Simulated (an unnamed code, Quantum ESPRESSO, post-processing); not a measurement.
# Cl-SiC-Cl chair, 1 layer in a field-effect set-up, part 5 of 7

How rigid are the bands of Cl-SiC-Cl chair, 1 layer under field-effect doping?

Quantum ESPRESSO 7.5; plane-wave DFT, PBE, GBRV ultrasoft pseudopotentials; geometry by the unnamed code with PAW datasets.

So far. Step 7 (Ground state: charge 0.0165 e against a gate): The run needed 12 iterations to bring the estimated error under 1e-07 Ry. Step 8 (Density by pp.x): The density integrates to 21.983 electrons, as the 21.98 of the input ask.

## 13. Electrostatic potential

The vacuum level is read from the electrostatic potential (plot_num = 11), averaged over planes.

File g2.pot.in:

```
&inputpp
  prefix = 'g2'
  outdir = './out'
  filplot = 'g2.pot.dat'
  plot_num = 11
/
```

On the command line:

```console
$ OMP_NUM_THREADS=1 mpirun -n 4 pp.x -in g2.pot.in > g2.pot.out
```

## 14. Band structure: charge 0.0495 e against a gate

File g2.bands.in:

```
&control
  prefix = 'g2.bands'
  outdir = './out'
  pseudo_dir = './pseudo'
  calculation = 'bands'
  tefield = .true.
  dipfield = .true.
  gate = .true.
/
&system
  ibrav = 0
  nat = 4
  ntyp = 3
  ecutwfc = 40
  ecutrho = 200
  occupations = 'smearing'
  smearing = 'fd'
  degauss = 0.004
  edir = 3
  emaxpos = 0.206593
  eopreg = 0.01
  eamp = 0.0
  zgate = 0.218593
  block = .true.
  block_1 = 0.143216
  block_2 = 0.29397
  block_height = 2.0
  tot_charge = 0.0495
  nbnd = 17
/
&electrons
  conv_thr = 1e-07
  mixing_beta = 0.4
  electron_maxstep = 120
  mixing_mode = 'local-TF'
/
ATOMIC_SPECIES
  Cl  35.4500  cl_pbe_v1.4.uspp.F.UPF
  C   12.0110  c_pbe_v1.2.uspp.F.UPF
  Si  28.0850  si_pbe_v1.uspp.F.UPF
CELL_PARAMETERS angstrom
  3.27585112928460 -0.00000000000000 -0.00000000000000
  -1.63792556464230 2.83697029697641 0.00000000000000
  -0.00000000000000 0.00000000000000 26.53333333330000
ATOMIC_POSITIONS crystal
  Cl  0.666666666667 0.333333333333 0.415211148167
  C   0.666666666667 0.333333333333 0.484395111038
  Si  0.333333333333 0.666666666667 0.505040320801
  Cl  0.333333333333 0.666666666667 0.582162465293
K_POINTS crystal_b
4
  0.0000000000 0.0000000000 0.0000000000 14
  0.5000000000 0.0000000000 0.0000000000 14
  0.3333333333 0.3333333333 0.0000000000 14
  0.0000000000 0.0000000000 0.0000000000 1
```

On the command line:

```console
$ cp -r out/g2.save out/g2.bands.save
$ cp out/g2.xml out/g2.bands.xml
$ OMP_NUM_THREADS=1 mpirun -n 4 pw.x -nk 4 -in g2.bands.in > g2.bands.out
```

What it wrote:

```text
[banner, memory and clock lines left out]
Program PWSCF v.7.5 starts
[citation notice left out]

[...]
Message from routine setup:
[...]
bravais-lattice index     =            0
     lattice parameter (alat)  =       6.1905  a.u.
     unit-cell volume          =    1664.0538 (a.u.)^3
     number of atoms/cell      =            4
     number of atomic types    =            3
     number of electrons       =        21.95
     number of Kohn-Sham states=           17
     kinetic-energy cutoff     =      40.0000  Ry
     charge density cutoff     =     200.0000  Ry
     Exchange-correlation= SLA  PW   PBE  PBE
                           (   1   4   3   4   0   0   0)

[...]
PseudoPot. # 1 for Cl read from file:
     ./pseudo/cl_pbe_v1.4.uspp.F.UPF
     Pseudo is Ultrasoft + core correction, Zval =  7.0
     Generated by new atomic code, or converted to UPF format
     Using radial grid of  909 points,  6 beta functions with:
                l(1) =   0
                l(2) =   0
                l(3) =   1
                l(4) =   1
                l(5) =   2
                l(6) =   2
     Q(r) pseudized with  8 coefficients,  rinner =    1.300   1.300   1.300
                                                       1.300   1.300

     PseudoPot. # 2 for C  read from file:
     ./pseudo/c_pbe_v1.2.uspp.F.UPF
     Pseudo is Ultrasoft + core correction, Zval =  4.0
     Generated by new atomic code, or converted to UPF format
     Using radial grid of  721 points,  4 beta functions with:
                l(1) =   0
                l(2) =   0
                l(3) =   1
                l(4) =   1
     Q(r) pseudized with  8 coefficients,  rinner =    1.100   1.100   1.100

     PseudoPot. # 3 for Si read from file:
     ./pseudo/si_pbe_v1.uspp.F.UPF
     Pseudo is Ultrasoft + core correction, Zval =  4.0
     Generated by new atomic code, or converted to UPF format
     Using radial grid of  899 points,  6 beta functions with:
                l(1) =   0
                l(2) =   0
                l(3) =   1
                l(4) =   1
                l(5) =   2
                l(6) =   2
     Q(r) pseudized with  8 coefficients,  rinner =    0.900   0.900   0.900
                                                       0.900   0.900

     atomic species   valence    mass     pseudopotential
     Cl                7.00    35.45000     Cl( 1.00)
     C                 4.00    12.01100     C ( 1.00)
     Si                4.00    28.08500     Si( 1.00)

      6 Sym. Ops. (no inversion) found

                                    s                        frac. trans.

      isym =  1     identity

 cryst.   s( 1) = (     1          0          0      )
                  (     0          1          0      )
                  (     0          0          1      )

 cart.    s( 1) = (  1.0000000 -0.0000000  0.0000000 )
                  (  0.0000000  1.0000000  0.0000000 )
                  (  0.0000000  0.0000000  1.0000000 )

      isym =  2     120 deg rotation - cryst. axis [0,0,1]

 cryst.   s( 2) = (     0          1          0      )
                  (    -1         -1          0      )
                  (     0          0          1      )

 cart.    s( 2) = ( -0.5000000 -0.8660254  0.0000000 )
                  (  0.8660254 -0.5000000  0.0000000 )
                  (  0.0000000  0.0000000  1.0000000 )

      isym =  3     120 deg rotation - cryst. axis [0,0,-1]

 cryst.   s( 3) = (    -1         -1          0      )
                  (     1          0          0      )
                  (     0          0          1      )

 cart.    s( 3) = ( -0.5000000  0.8660254  0.0000000 )
                  ( -0.8660254 -0.5000000  0.0000000 )
                  (  0.0000000  0.0000000  1.0000000 )

      isym =  4     inv. 180 deg rotation - cart. axis [1,0,0]

 cryst.   s( 4) = (    -1          0          0      )
                  (     1          1          0      )
                  (     0          0          1      )

 cart.    s( 4) = ( -1.0000000  0.0000000  0.0000000 )
                  (  0.0000000  1.0000000  0.0000000 )
                  (  0.0000000  0.0000000  1.0000000 )

      isym =  5     inv. 180 deg rotation - cryst. axis [0,1,0]

 cryst.   s( 5) = (     1          1          0      )
                  (     0         -1          0      )
                  (     0          0          1      )

 cart.    s( 5) = (  0.5000000  0.8660254  0.0000000 )
                  (  0.8660254 -0.5000000  0.0000000 )
                  (  0.0000000  0.0000000  1.0000000 )

      isym =  6     inv. 180 deg rotation - cryst. axis [1,1,0]

 cryst.   s( 6) = (     0         -1          0      )
                  (    -1          0          0      )
                  (     0          0          1      )

 cart.    s( 6) = (  0.5000000 -0.8660254  0.0000000 )
                  ( -0.8660254 -0.5000000  0.0000000 )
                  (  0.0000000  0.0000000  1.0000000 )

[...]
number of k points=    43  Fermi-Dirac smearing, width (Ry)=  0.0040
[...]
Dense  grid:    79365 G-vectors     FFT dimensions: (  27,  27, 225)

     Smooth grid:    56961 G-vectors     FFT dimensions: (  25,  25, 216)

     Adding charged plate to compensate the charge of the system - add_gatefield
     see PRB 89, 245406 (2014), works only for 2D systems perpendicular to z
                                i.e. 3rd lattice vector is (0,0,c)

        prefactor of the potential in [Ha a.u.]:     0.009371
               position of the gate within cell:     0.21859
         ion-gate + gate-gate contribution to the total energy:     4.071022
                         gate-gate contribution:     0.003877

        Adding potential to prevent charge spilling into region of the gate
        Potential is linearly increased and decreased within the first/last eopreg of block_size
        block_size =  0.15075 in units of unit cell length
        block_height =  2.00000 in Ry

     The potential is recalculated from file :
     ./out/g2.bands.save/charge-density

     negative rho (up, down):  3.037E-02 0.000E+00

     Adding external electric field

     Computed dipole along edir(3) :
        Elec. dipole         -1.7794 Ry au,         -4.5227 Debye
        Ion. dipole          -1.7763 Ry au,         -4.5150 Debye
        Dipole                0.4007 Ry au,          1.0184 Debye
        Dipole field          0.0030 Ry au,

        Potential amp.       -0.3004 Ry
        Total length         49.6393 bohr

     Starting wfcs are   16 randomized atomic wfcs +    1 random wfcs

     Band Structure Calculation
     Davidson diagonalization with overlap

     Computing kpt #:     1  of    11 on this pool

     Computing kpt #:     2  of    11 on this pool

     Computing kpt #:     3  of    11 on this pool

     Computing kpt #:     4  of    11 on this pool

     Computing kpt #:     5  of    11 on this pool

     Computing kpt #:     6  of    11 on this pool

     Computing kpt #:     7  of    11 on this pool

     Computing kpt #:     8  of    11 on this pool

     Computing kpt #:     9  of    11 on this pool

     Computing kpt #:    10  of    11 on this pool

     Computing kpt #:    11  of    11 on this pool

     ethr =  4.56E-10,  avg # of iterations = 65.7

     End of band structure calculation

          k = 0.0000 0.0000 0.0000 (  7085 PWs)   bands (ev):

   -19.9149 -19.0124 -15.4443  -9.8767  -7.2092  -5.8121  -5.8121  -4.2333
    -4.2333  -2.9260  -2.9260  -0.6479   0.2836   2.1580   2.6168   2.6531
     2.6531

          k = 0.0357 0.0206 0.0000 (  7145 PWs)   bands (ev):

   -19.9039 -19.0040 -15.4308  -9.8692  -7.2098  -5.9026  -5.8332  -4.2840
    -4.2428  -2.9861  -2.9377  -0.5880   0.3262   2.1691   2.5982   2.6583
     2.7032

[...]
```

Numbers from this step:

```
valence top, on the run's zero       : -2.926 eV
conduction bottom, on the run's zero : -0.6479 eV
gap by band count                    : 2.278 eV
```

Band numbers count within the set of bands kept for display. The electronic bands at the labelled points (eV, zero at the Fermi level; # counts the bands kept):

```tsv
point	#5	#6	#7	#8	#9	#10	#11	#12
Γ	-1.28	-1.28	0.02	0.02	2.30	3.23	5.11	5.57
halfway	-2.87	-1.85	-1.65	-0.40	2.96	3.71	5.46	6.44
M	-3.81	-3.15	-1.99	-0.75	2.36	3.80	4.95	6.87
halfway	-3.76	-3.03	-2.52	-1.45	3.80	4.10	5.26	6.46
K	-3.76	-3.17	-2.47	-2.37	4.08	5.11	5.48	6.91
halfway	-2.96	-2.32	-1.72	-0.82	3.38	4.65	5.26	5.63
Γ	-1.28	-1.28	0.02	0.02	2.30	3.23	5.11	5.57
```

An edge by band count lies at the Fermi level or within reach of the smearing, so that band is partly filled.

Along this path the valence top lies at Γ and the conduction bottom at Γ.

## 15. Induced charge

The planar mean by z:

```tsv
z (Å)	planar mean (e/Å³)
6.5	-3.4e-7
7.0	-1.8e-6
7.5	-8.5e-6
8.0	-2.9e-5
8.5	-1.1e-4
9.0	-3.9e-4
9.5	-0.00131
10.0	-0.00332
10.5	-0.00388
11.0	-0.00143
11.5	-1.6e-4
12.0	6.6e-4
12.5	2.1e-4
13.0	-0.00132
13.5	2.9e-4
14.0	2.4e-4
14.5	1.0e-5
15.0	1.2e-5
15.5	-1.2e-4
16.0	1.3e-5
16.5	2.3e-5
17.0	7.3e-6
17.5	2.2e-6
18.0	7.4e-7
18.5	2.3e-7
```

Table of running integral, electrons below z by z:

```tsv
z (Å)	running integral, electrons below z (e/Å²)
6	-2.6e-8
7	-6.7e-7
8	-1.3e-5
9	-1.8e-4
10	-0.00186
11	-0.00505
12	-0.00512
13	-0.00542
14	-0.00532
15	-0.00528
16	-0.00535
17	-0.00533
18	-0.00533
19	-0.00533
20	-0.00533
21	-0.00533
22	-0.00533
23	-0.00533
24	-0.00533
25	-0.00533
26	-0.00533
```

## 16. Self-consistent run: charge 0.0989 e against a gate

File g3.in:

```
&control
  prefix = 'g3'
  outdir = './out'
  pseudo_dir = './pseudo'
  calculation = 'scf'
  tprnfor = .true.
  tefield = .true.
  dipfield = .true.
  gate = .true.
/
&system
  ibrav = 0
  nat = 4
  ntyp = 3
  ecutwfc = 40
  ecutrho = 200
  occupations = 'smearing'
  smearing = 'fd'
  degauss = 0.004
  edir = 3
  emaxpos = 0.206593
  eopreg = 0.01
  eamp = 0.0
  zgate = 0.218593
  block = .true.
  block_1 = 0.143216
  block_2 = 0.29397
  block_height = 2.0
  tot_charge = 0.0989
  nbnd = 17
/
&electrons
  conv_thr = 1e-07
  mixing_beta = 0.4
  electron_maxstep = 120
  mixing_mode = 'local-TF'
  startingpot = 'file'
/
ATOMIC_SPECIES
  Cl  35.4500  cl_pbe_v1.4.uspp.F.UPF
  C   12.0110  c_pbe_v1.2.uspp.F.UPF
  Si  28.0850  si_pbe_v1.uspp.F.UPF
CELL_PARAMETERS angstrom
  3.27585112928460 -0.00000000000000 -0.00000000000000
  -1.63792556464230 2.83697029697641 0.00000000000000
  -0.00000000000000 0.00000000000000 26.53333333330000
ATOMIC_POSITIONS crystal
  Cl  0.666666666667 0.333333333333 0.415211148167
  C   0.666666666667 0.333333333333 0.484395111038
  Si  0.333333333333 0.666666666667 0.505040320801
  Cl  0.333333333333 0.666666666667 0.582162465293
K_POINTS automatic
  12 12 1 0 0 0
```

On the command line:

```console
$ cp -r out/g2.save out/g3.save
$ OMP_NUM_THREADS=1 mpirun -n 4 pw.x -nk 4 -in g3.in > g3.out
```

What it wrote:

```text
[banner, memory and clock lines left out]
Program PWSCF v.7.5 starts
[...]
Message from routine setup:
[...]
number of electrons       =        21.90
     number of Kohn-Sham states=           17
     kinetic-energy cutoff     =      40.0000  Ry
     charge density cutoff     =     200.0000  Ry
[...]
number of k points=    19  Fermi-Dirac smearing, width (Ry)=  0.0040
[...]
Dense  grid:    79365 G-vectors     FFT dimensions: (  27,  27, 225)
[...]
The initial density is read from file :
[...]
negative rho (up, down):  3.030E-02 0.000E+00
[...]
Starting wfcs are   16 randomized atomic wfcs +    1 random wfcs
[...]
negative rho (up, down):  3.028E-02 0.000E+00
[...]
estimated scf accuracy    <       0.11485319 Ry
[...]
negative rho (up, down):  3.212E-02 0.000E+00
[...]
estimated scf accuracy    <       0.07427636 Ry
[...]
negative rho (up, down):  3.395E-02 0.000E+00
[...]
estimated scf accuracy    <       0.01093504 Ry
[...]
negative rho (up, down):  3.370E-02 0.000E+00
[...]
estimated scf accuracy    <       0.00137061 Ry
[...]
negative rho (up, down):  3.248E-02 0.000E+00
[...]
estimated scf accuracy    <       0.00053904 Ry
[...]
negative rho (up, down):  3.169E-02 0.000E+00
[...]
estimated scf accuracy    <       0.00019514 Ry
[...]
negative rho (up, down):  3.075E-02 0.000E+00
[...]
estimated scf accuracy    <       0.00014747 Ry
[...]
negative rho (up, down):  3.006E-02 0.000E+00
[...]
estimated scf accuracy    <       0.00009980 Ry
[...]
negative rho (up, down):  3.051E-02 0.000E+00
[...]
estimated scf accuracy    <       0.00004524 Ry
[...]
negative rho (up, down):  3.019E-02 0.000E+00
[...]
estimated scf accuracy    <       0.00002116 Ry
[...]
negative rho (up, down):  3.028E-02 0.000E+00
[...]
estimated scf accuracy    <       0.00001004 Ry
[...]
negative rho (up, down):  3.051E-02 0.000E+00
[...]
estimated scf accuracy    <       0.00000463 Ry
[...]
negative rho (up, down):  3.047E-02 0.000E+00
[...]
estimated scf accuracy    <       0.00000103 Ry
[...]
negative rho (up, down):  3.042E-02 0.000E+00
[...]
Total length         49.6393 bohr
[...]
estimated scf accuracy    <       0.00000037 Ry
[...]
negative rho (up, down):  3.042E-02 0.000E+00
[...]
Computed dipole along edir(3) :
[...]
Dipole                0.8222 Ry au,          2.0899 Debye
        Dipole field          0.0062 Ry au,
        Potential amp.       -0.6164 Ry
        Total length         49.6393 bohr
[...]
the Fermi energy is    -3.3924 ev
!    total energy              =     -80.77635316 Ry
     estimated scf accuracy    <       0.00000005 Ry
     smearing contrib. (-TS)   =      -0.00053533 Ry
     internal energy E=F+TS    =     -80.77581784 Ry
[...]
one-electron contribution =    -883.55752142 Ry
     hartree contribution      =     443.99937157 Ry
     xc contribution           =     -26.73141405 Ry
     ewald contribution        =     377.35936178 Ry
     electric field correction =       0.00510543 Ry
     gate field correction     =       8.14927885 Ry
     convergence has been achieved in  15 iterations
     negative rho (up, down):  3.042E-02 0.000E+00
[...]
Total force =     0.012372     Total SCF correction =     0.000502
[...]
```

Read from the output:

| Property | Result |
| --- | --- |
| Fermi energy | -3.392 eV |

## 17. Density by pp.x

File g3.rho.in:

```
&inputpp
  prefix = 'g3'
  outdir = './out'
  filplot = 'g3.rho.dat'
  plot_num = 0
/
```

On the command line:

```console
$ OMP_NUM_THREADS=1 mpirun -n 4 pp.x -in g3.rho.in > g3.rho.out
```

Read from the output:

```
electrons by integration : 21.90 e
```

## 18. Electrostatic potential

File g3.pot.in:

```
&inputpp
  prefix = 'g3'
  outdir = './out'
  filplot = 'g3.pot.dat'
  plot_num = 11
/
```

On the command line:

```console
$ OMP_NUM_THREADS=1 mpirun -n 4 pp.x -in g3.pot.in > g3.pot.out
```

Each curve counts from the Fermi level of its own run.

The runs together. The potential energy by z:

```tsv
z (Å)	1.8×10¹³ holes per cm² (eV)	5.3×10¹³ holes per cm² (eV)	1.06×10¹⁴ holes per cm² (eV)
0.0	5.61	5.66	5.70
0.5	5.61	5.66	5.70
1.0	5.61	5.66	5.70
1.5	5.61	5.66	5.70
2.0	5.61	5.66	5.70
2.5	5.61	5.66	5.70
3.0	5.61	5.66	5.70
3.5	5.61	5.66	5.70
4.0	26.1	26.2	26.2
4.5	32.8	32.9	32.9
5.0	32.8	32.9	32.9
5.5	33.0	33.5	34.2
6.0	34.0	36.8	41.0
6.5	33.9	36.3	40.0
7.0	33.7	35.8	39.1
7.5	32.8	34.6	37.3
8.0	6.16	7.67	9.94
8.5	5.99	7.19	8.97
9.0	5.81	6.69	7.99
9.5	5.50	6.07	6.92
10.0	4.37	4.68	5.12
10.5	-1.70	-1.56	-1.37
11.0	-12.7	-12.6	-12.5
11.5	-3.92	-3.85	-3.77
12.0	0.966	1.04	1.11
12.5	-5.59	-5.54	-5.49
13.0	-14.9	-14.9	-14.8
13.5	-12.3	-12.2	-12.2
14.0	-4.23	-4.18	-4.14
14.5	1.20	1.25	1.28
15.0	-4.48	-4.43	-4.40
15.5	-12.6	-12.6	-12.5
16.0	-1.09	-1.04	-1.00
16.5	4.49	4.54	4.58
17.0	5.43	5.48	5.52
17.5	5.58	5.63	5.67
18.0	5.60	5.66	5.69
18.5	5.61	5.66	5.70
19.0	5.61	5.66	5.70
19.5	5.61	5.66	5.70
20.0	5.61	5.66	5.70
20.5	5.61	5.66	5.70
21.0	5.61	5.66	5.70
21.5	5.61	5.66	5.70
22.0	5.61	5.66	5.70
22.5	5.61	5.66	5.70
23.0	5.61	5.66	5.70
23.5	5.61	5.66	5.70
24.0	5.61	5.66	5.70
24.5	5.61	5.66	5.70
25.0	5.61	5.66	5.70
25.5	5.61	5.66	5.70
26.0	5.61	5.66	5.70
```

(Part 5 of 7 ends here.)

[Logs are printed without paths, hosts, clocks, repeated set-up lines and the standing remarks that a program may print on its own settings, such as how far it seeks lower states.]

[Hosts, paths, dates, database ids (printed as entryN), source tags and the programs' standing remarks are cut or masked in the printed files.]

[Maps of the electrostatic potential energy from the unnamed code leave out the sawtooth potential of an applied field or a dipole correction, so their vacuum need not be flat; planar profiles and work functions include it.]
